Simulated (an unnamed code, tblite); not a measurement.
GeF$_{2}$: GFN2-xTB, run from Python

These are simulated results from tblite 0.8.0, not measurements. The cell was built from a prototype and was relaxed with r2SCAN in plane waves (unnamed code). It may be hypothetical. It is a single sheet, repeated along a and b, with vacuum along c. All runs are without spin polarisation.

In-plane lattice: a = 3.332 Å, b = 3.332 Å, γ = 120.0°; thickness between the outer nuclei 2.45 Å. Ge is surrounded by 6 F at 2.28 Å; F is surrounded by 3 Ge at 2.28 Å.

tblite solves periodic systems at the zone centre alone, so the script builds a cluster of 3×3×1 conventional cells (27 atoms), which folds in a coarse mesh of k points.

run.py reads:

```python
import json
from ase import Atoms
from ase.build import make_supercell
from ase.units import Bohr, GPa, Hartree
from tblite.interface import Calculator

atoms = Atoms(['Ge', 'F', 'F'],
              cell=[[3.332065, -0.0, 0.0], [-1.666032, 2.885653, -0.0], [0.0, -0.0, 28.026389]],
              scaled_positions=[[0.333333, 0.666667, 0.321126], [0.666667, 0.333333, 0.364895], [0.666667, 0.333333, 0.277357]],
              pbc=True)
cluster = make_supercell(atoms, [[3, 0, 0], [0, 3, 0], [0, 0, 1]])
calc = Calculator('GFN2-xTB', cluster.numbers, cluster.positions / Bohr, lattice=cluster.cell[:] / Bohr, periodic=cluster.pbc)
calc.set('temperature', 0.02 / Hartree)
calc.set('max-iter', 150)
res = calc.singlepoint()
levels = res.get('orbital-energies') * Hartree
nv = round(res.get('orbital-occupations').sum() / 2)
cells = len(cluster) // len(atoms)
out = {'energy_per_cell': res.get('energy') * Hartree / cells, 'homo': levels[nv - 1], 'lumo': levels[nv],
       'stress': (-res.get('virial') * Hartree / cluster.get_volume() / GPa).tolist(), 'charges': res.get('charges')[:len(atoms)].tolist(), 'electrons': 2 * nv / cells}
json.dump(out, open('results.json', 'w'))
for key, value in out.items():
    print(key, value)
```

Command: `python run.py`.

What it printed:

```
------------------------------------------------------------
  cycle        total energy    energy error   density error
------------------------------------------------------------
      1     -103.1320707589  -1.0313369E+02   5.4783717E-01
      2     -103.9597914762  -8.2772072E-01   4.8405973E-01
      3     -104.0692645425  -1.0947307E-01   2.7216947E-01
      4     -104.0811205234  -1.1855981E-02   1.3473950E-02
      5     -104.0831718024  -2.0512790E-03   2.3449574E-03
      6     -104.0831745558  -2.7534045E-06   8.2454826E-04
      7     -104.0831749336  -3.7786799E-07   5.8909156E-05
      8     -104.0831749398  -6.1995280E-09   3.4869916E-05
      9     -104.0831749423  -2.4463418E-09   8.6375918E-06
------------------------------------------------------------

energy_per_cell -314.69416133292896
homo -14.027252707989101
lumo -9.040880436784741
stress [[2.6211857999483197, -3.7901699466338887e-06, 2.077677315090451e-15], [-3.790169946670889e-06, 2.621180884400777, -1.1361683057744435e-15], [2.0963076548286026e-15, -1.1208844350767498e-15, 1.650905687336291]]
charges [0.7037712139539016, -0.35188434224706366, -0.35188434224706744]
electrons 18.0
```

The cycle table is in hartree for the whole cluster, and the lines after it are in eV (the energy for one cell). The printed stress is in GPa and positive in compression, and the pressure is its mean diagonal, here averaged over the vacuum too.

GFN2-xTB gives a gap of 4.99 eV. On the same cell, plane-wave PBE (unnamed code, 12×12×1 k points and the special points) gives a gap of 2.84 eV and r2SCAN a gap of 3.08 eV; on shared hosts these took about 12 and 32 core-seconds on the 3-atom cell. Semilocal gaps usually lie below measured ones. xTB was fitted to molecules, so gaps, charges and pressures of solids can be far off, and the gap also depends on the size of the cluster.

xTB was fitted mostly to molecules, and a small cluster samples few k points, so gaps, pressures and kinks along a curve can be far from a solid's.

The runs are scalar-relativistic, without spin-orbit coupling.
